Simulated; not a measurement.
# Tl2S (Carlinite): how the settings move a single-point run

Aim: see which settings change the result for Tl2S (Carlinite), by how much, and at what cost.

Program: an electronic-structure code. Level of theory: reference: DFT, PBE, PAW with the program's default frozen-core files, scalar-relativistic. These are calculated values, not measurements.

## (1) The system as given

It takes space group P-3m1 (No. 164, trigonal). The conventional cell has a = 4.281 Å, b = 4.281 Å, c = 6.353 Å, α = 90.00°, β = 90.00°, γ = 120.00°. Tl (site symmetry 3m) is surrounded by 3 S at 2.97 Å. S (site symmetry -3m) is surrounded by 6 Tl at 2.97 Å.

Structure file:

```cif
data_structure
_symmetry_space_group_name_H-M 'P-3m1'
_symmetry_Int_Tables_number 164
_cell_length_a 4.2806
_cell_length_b 4.2806
_cell_length_c 6.3531
_cell_angle_alpha 90.000
_cell_angle_beta 90.000
_cell_angle_gamma 120.000
_cell_volume 100.82
loop_
_atom_site_label
_atom_site_type_symbol
_atom_site_symmetry_multiplicity
_atom_site_Wyckoff_symbol
_atom_site_fract_x
_atom_site_fract_y
_atom_site_fract_z
_atom_site_occupancy
Tl1 Tl 2 d 0.33333 0.66667 0.74192 1
S1 S 1 a 0.00000 0.00000 0.00000 1
```

## (2) Baseline

The input, input.yaml:

```yaml
crystal:
  lattice:
    - [4.2806459163, 0.0, 0.0]
    - [-2.1403229581, 3.7071481081, 0.0]
    - [0.0, 0.0, 6.3530883258]
  atoms:
    - { symbol: Tl, position: [0.3333333333, 0.6666666667, 0.7419246053] }
    - { symbol: Tl, position: [0.6666666667, 0.3333333333, 0.2580753947] }
    - { symbol: S, position: [0.0, 0.0, 0.0] }
kpoints:
  mp_grid: { grid: [7, 7, 4] }
scf:
  occupations: { method: fermi_dirac, width: 0.02 }
hamiltonian:
  xc: pbe
  pseudopotentials: { kind: paw }
output:
  forces: true
  stress: true
  eigenvalues: true
  efg: { contact_densities: true }
  populations: true
  write_density: true
  write_potential: true
  elf: true
  volumetric_format: npy
```

Started as:

```console
$ dft run input.yaml --threads 1 --pin off --max-ram 3072MiB --backend cpu --events-out ev --progress --plain --runs-dir out
```

The main lines of its log:

```text
[...]
Basis set: ecut = 420 eV, 1983 PW (Γ), exchange–correlation on 60×60×90 points (8 copies of the dense FFT grid, shifted against one another)
[...]
k-points: 28 of 196
[...]
SCF iter   1: F=—  HF=-23791.417824 eV  |F-HF|=—  |Δ(HF+E_count)|=         —  Δρ=1.87e-3  dr2=4.18e-3  ethr=1.77e-3  ⟨swp⟩=6.8  Hψ=2653  notcnv=0
preconditioner: auto → Resta (q_TF=auto, 2.253 Å⁻¹)  ε∞=4.2  [insulator: Δε(μ)=0.343 eV  Ē_g=11.705 eV  σ=0.020 eV  W_gap=1.00  n_scr=22 (ndim 8)  ℏωp=20.9 eV  f_vac=0.040  D(μ)=0.00/eV (n_scr^D=0)  ε∞_Penn≈4.2]
SCF iter   2: F=—  HF=-23791.415051 eV  |F-HF|=—  |Δ(HF+E_count)|=   2.77e-3  Δρ=9.93e-4  dr2=1.24e-3  ethr=1.31e-5  ⟨swp⟩=2.3  Hψ=1309  notcnv=0
[...]
SCF iter   6: F=—  HF=-23791.414837 eV  |F-HF|=—  |Δ(HF+E_count)|=   3.46e-7  Δρ=9.53e-6  dr2=1.63e-7  ethr=3.13e-9  ⟨swp⟩=2.4  Hψ=946  notcnv=0
SCF iter   7: F=-23791.414837 eV  HF=-23791.414837 eV  |F-HF|=1.62e-8  |Δ(HF+E_count)|=   7.32e-8  Δρ=1.68e-6  dr2=5.60e-9  ethr=3.13e-10  ⟨swp⟩=7.8  Hψ=3181  notcnv=0
[...]
SCF converged after 7 iterations
Free energy (F): -23791.414837 eV
[...]
E sigma→0 (E₀):  -23791.414834 eV
[...]
Fermi energy:    6.557643 eV
[...]
  P = ⅓ Tr σ = 0.0016 GPa (0.016 kbar)
[...]
```

Run time: 5.8 s. Hardware: 1 thread of Arm Neoverse V1, shared host; peak memory 0.41 GiB.

## (3) Variant: occupations.method gaussian, occupations.width 0.01

Edit input.yaml of step 2 so:

```diff
@@ -12,3 +12,3 @@
 scf:
-  occupations: { method: fermi_dirac, width: 0.02 }
+  occupations: { method: gaussian, width: 0.01 }
 hamiltonian:
```

Started as:

```console
$ dft run input.yaml --threads 1 --pin off --max-ram 3072MiB --backend cpu --events-out ev --progress --plain --runs-dir out
```

What it wrote, cut to the lines that bear on the results:

```text
Tl: output.efg is read without spin–orbit coupling, which moves field gradients at and beside such atoms by some per cent and up to a factor of two; PAW files take it under magnetization.noncollinear and magnetization.spin_orbit
[...]
Pseudopotentials: kind: paw
Pseudopotential: Tl, paw, valence charge 13, recommended cutoff 420 eV (normal)
Pseudopotential: S, paw, valence charge 6, recommended cutoff 420 eV (normal)
Functional definition: PBE
[...]
Crystal: 3 atoms, lattice volume = 100.817 Å³
Basis set: ecut = 420 eV, 1983 PW (Γ), exchange–correlation on 60×60×90 points (8 copies of the dense FFT grid, shifted against one another)
Bands: 20, of which v1, the nominal top of the filled ones, is band 16 counted from 1 (15 counted from 0)
Symmetry: 12 space group operations
Space group: P-3m1 (ITA 164), of the structure as read, at distance tolerance 4.7e-5 Å
k-points: 28 of 196
[...]
SCF iter   1: F=—  HF=-23791.417802 eV  |F-HF|=—  |Δ(HF+E_count)|=         —  Δρ=1.87e-3  dr2=4.18e-3  ethr=1.77e-3  ⟨swp⟩=6.8  Hψ=2650  notcnv=0
[...]
SCF iter   7: F=-23791.414836 eV  HF=-23791.414836 eV  |F-HF|=1.63e-8  |Δ(HF+E_count)|=   7.23e-8  Δρ=1.68e-6  dr2=5.57e-9  ethr=3.13e-10  ⟨swp⟩=7.8  Hψ=3181  notcnv=0
[...]
SCF converged after 7 iterations
Free energy (F): -23791.414836 eV
[...]
E sigma→0 (E₀):  -23791.414836 eV
Fermi energy:    6.575517 eV
[...]
--- Forces (eV/Å), atoms counted from 1 ---
  atom   1  Tl    -0.00000000    -0.00000000    -0.00136352
  atom   2  Tl     0.00000000     0.00000000     0.00136352
  atom   3  S      0.00000000    -0.00000000    -0.00000000
[...]
--- Stress (GPa, compression-positive) ---
        0.001387      -0.000000       0.000000
       -0.000000       0.001387       0.000000
        0.000000       0.000000       0.002143
  P = ⅓ Tr σ = 0.0016 GPa (0.016 kbar)
--- PAW observables at the nuclei: V_zz in 10²¹ V/m², potentials from the cell's mean, atoms counted from 1 ---
  atom   1  Tl V_zz =    -6.157079   η = 0.0000   by run symmetry: allowed
            electrostatic potential = -17129.817567 V   contact ρ = 15283887.252239 e/Å³
  atom   2  Tl V_zz =    -6.157079   η = 0.0000   by run symmetry: allowed
            electrostatic potential = -17129.817567 V   contact ρ = 15283887.252239 e/Å³
  atom   3  S  V_zz =    -3.031042   η = 0.0000   by run symmetry: allowed
            electrostatic potential = -1634.553001 V   contact ρ = 19770.294744 e/Å³
--- Band table (eV; the first three rows and the last of 28) ---
  k-point 0: bands = ["-6.3579", "-5.0065", "-5.0065", "-5.0047", "-4.9948", "-4.9948", "-4.9572", "-4.9572", "-4.9551", "-4.8852", "-4.8852", "0.3029", "0.3184", "4.5802", "4.5802", "6.4251", "6.7718", "9.8281", "9.8281", "12.6412"]
[...]
--- Löwdin populations: 3 sites ---
  site symbol       q [e]
     0     Tl     12.8261
     1     Tl     12.8261
     2      S      6.3039
  spilling = 0.001370 (of n_electrons = 32.000000)
```

Wall time 5.7 s (1 thread of Arm Neoverse V1, shared host); peak memory 0.41 GiB.

Changing the smearing leaves the energy as it was (0.0 meV/atom).

## (4) Changed: occupations.method cold, occupations.width 0.001, dispersion d3bjatm

Edit input.yaml of step 2 so:

```diff
@@ -12,3 +12,3 @@
 scf:
-  occupations: { method: fermi_dirac, width: 0.02 }
+  occupations: { method: cold, width: 0.001 }
 hamiltonian:
@@ -16,2 +16,3 @@
   pseudopotentials: { kind: paw }
+  dispersion: d3bjatm
 output:
@@ -22,5 +23 @@
   populations: true
-  write_density: true
-  write_potential: true
-  elf: true
-  volumetric_format: npy
```

Started as:

```console
$ dft run input.yaml --threads 1 --pin off --max-ram 3072MiB --backend cpu --events-out ev --progress --plain --runs-dir out
```

What it wrote, cut to the lines that bear on the results:

```text
Tl: output.efg is read without spin–orbit coupling, which moves field gradients at and beside such atoms by some per cent and up to a factor of two; PAW files take it under magnetization.noncollinear and magnetization.spin_orbit
[...]
[... 4 set-up lines as earlier in the session ...]
[...]
Crystal: 3 atoms, lattice volume = 100.817 Å³
Basis set: ecut = 420 eV, 1983 PW (Γ), exchange–correlation on 60×60×90 points (8 copies of the dense FFT grid, shifted against one another)
Bands: 20, of which v1, the nominal top of the filled ones, is band 16 counted from 1 (15 counted from 0)
[... 2 set-up lines as earlier in the session ...]
k-points: 28 of 196
[...]
--- PAW observables at the nuclei: V_zz in 10²¹ V/m², potentials from the cell's mean, atoms counted from 1 ---
  atom   1  Tl V_zz =    -6.157078   η = 0.0000   by run symmetry: allowed
            electrostatic potential = -17129.817566 V   contact ρ = 15283887.252330 e/Å³
  atom   2  Tl V_zz =    -6.157078   η = 0.0000   by run symmetry: allowed
            electrostatic potential = -17129.817566 V   contact ρ = 15283887.252330 e/Å³
  atom   3  S  V_zz =    -3.031041   η = 0.0000   by run symmetry: allowed
            electrostatic potential = -1634.553003 V   contact ρ = 19770.294745 e/Å³
--- Band table (eV; the first three rows and the last of 28) ---
  k-point 0: bands = ["-6.3579", "-5.0065", "-5.0065", "-5.0047", "-4.9948", "-4.9948", "-4.9572", "-4.9572", "-4.9551", "-4.8852", "-4.8852", "0.3029", "0.3184", "4.5802", "4.5802", "6.4251", "6.7718", "9.8281", "9.8281", "12.6412"]
[...]
--- Löwdin populations: 3 sites ---
  site symbol       q [e]
     0     Tl     12.8261
     1     Tl     12.8261
     2      S      6.3039
  spilling = 0.001370 (of n_electrons = 32.000000)
```

Wall time 5.4 s (1 thread of Arm Neoverse V1, shared host); peak memory 0.41 GiB.

The energy moves by -243.1 meV/atom, nearly all of it the dispersion term itself (-243.1 meV/atom); that offset belongs to the model and is no gain or loss of stability; the pressure goes from 0.0 to -0.9 GPa.

## (5) Side by side

| run | ending | energy change | pressure (GPa) | gap (eV) | force (eV/Å) | cycles | time |
| --- | --- | --- | --- | --- | --- | --- | --- |
| reference | converged | 0 | 0.0 | 0.30 | 0.00 | 7 | 5.8 s |
| 1: occupations.method gaussian, occupations.width 0.01 | converged | 0.0 meV/atom (σ→0) | 0.0 | 0.30 | 0.00 | 7 | 5.7 s |
| 2: occupations.method cold, occupations.width 0.001, dispersion d3bjatm | converged | -243.1 meV/atom (σ→0) (offset of the dispersion model) | -0.9 | 0.30 | 0.02 | 7 | 5.4 s |

Times don't compare one to one where runs were asked for different outputs or read a saved state (see the inputs); cycles may leave out searches for a lower state.

Residual by cycle in the longest SCF loop of each run; runs are numbered as in the table. The quantity is the density residual dr2, in eV.

| cycle | reference | run 1 | run 2 |
| --- | --- | --- | --- |
| 1 | 0.00418 | 0.00418 | 0.00418 |
| 2 | 0.00124 | 0.00124 | 0.00124 |
| 3 | 9.5e-5 | 9.5e-5 | 9.5e-5 |
| 4 | 5.4e-6 | 5.4e-6 | 5.4e-6 |
| 5 | 1.0e-6 | 9.9e-7 | 9.9e-7 |
| 6 | 1.6e-7 | 1.6e-7 | 1.6e-7 |
| 7 | 5.6e-9 | 5.6e-9 | 5.6e-9 |

**Reading.** «occupations.method gaussian, occupations.width 0.01» leaves the energy as it was. The pressure spans -0.9 to 0.0 GPa over the reference and the converged variants. The gap of the reference lacks spin-orbit coupling, though the cell holds Tl.

The gaps are Kohn-Sham values of a semilocal functional, not quasiparticle or optical gaps. Such gaps usually fall short of the measured ones; spin-orbit coupling, left out here, narrows gaps with Tl, so the two errors partly cancel.
